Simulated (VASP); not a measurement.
Here is a VASP 6.6.1 calculation.

INCAR

```
SYSTEM = TiTe2
ALGO = Fast ; DIPOL = 0.5 0.5 0.403
EDIFF = 1E-6 ; ENCUT = 520
GGA = PE ; IDIPOL = 3
ISIF = 2 ; ISMEAR = 0
IVDW = 12 ; LASPH = .TRUE.
LCHARG = .FALSE. ; LDIPOL = .TRUE.
LREAL = .FALSE. ; LWAVE = .FALSE.
NBANDS = 33 ; NELM = 60
PREC = Accurate ; SIGMA = 0.05
```

Contents of KPOINTS:

```
k-points
0
G
  9 9 1
  0 0 0
```

File POSCAR:

```
TiTe2
1.0
    3.6870851376      0.0000000000      0.0000000000
   -1.8435425688      3.1931093951      0.0000000000
    0.0000000000      0.0000000000     24.6676248448
Ti Te
2 4
Direct
    0.0000000000      0.0000000000      0.2550673707
    1.1666666667      1.6666666667      0.5515617624
    0.3333333333      0.6666666667      0.3277093953
    0.3333333333      0.6666666667      0.1824253461
    0.8333333333      1.0000000000      0.6242037870
    0.8333333333      1.0000000000      0.4789197378
```

Potentials or basis: VASP PAW PBE potentials, release 64 (Ti_sv, Te).

Command:

```bash
$ cat potpaw_PBE.64/Ti_sv/POTCAR potpaw_PBE.64/Te/POTCAR > POTCAR
$ mpirun -np 1 vasp_std > vasp.out
```

Task: What does it give for the band gap on the k mesh?

Result: None (metal or under the smearing width).

Task: What does it give for the dispersion energy per atom?

Result: -0.405 eV.

Forces in eV/Å, atoms in the order of the input:
```
Ti  -0.007 -0.004  0.078
Ti   0.007  0.004 -0.078
Te  -0.018 -0.015  0.092
Te   0.006  0.004 -0.028
Te  -0.006 -0.004  0.028
Te   0.018  0.015 -0.092
```

Spin-orbit coupling is left out, which matters for the levels of Te.

Time and hardware: the PBE+D3(BJ) single point behind this (6 atoms in its input) took 25 min on one MPI rank of Intel Xeon 6975P-C (Granite Rapids). The host was shared with other jobs.
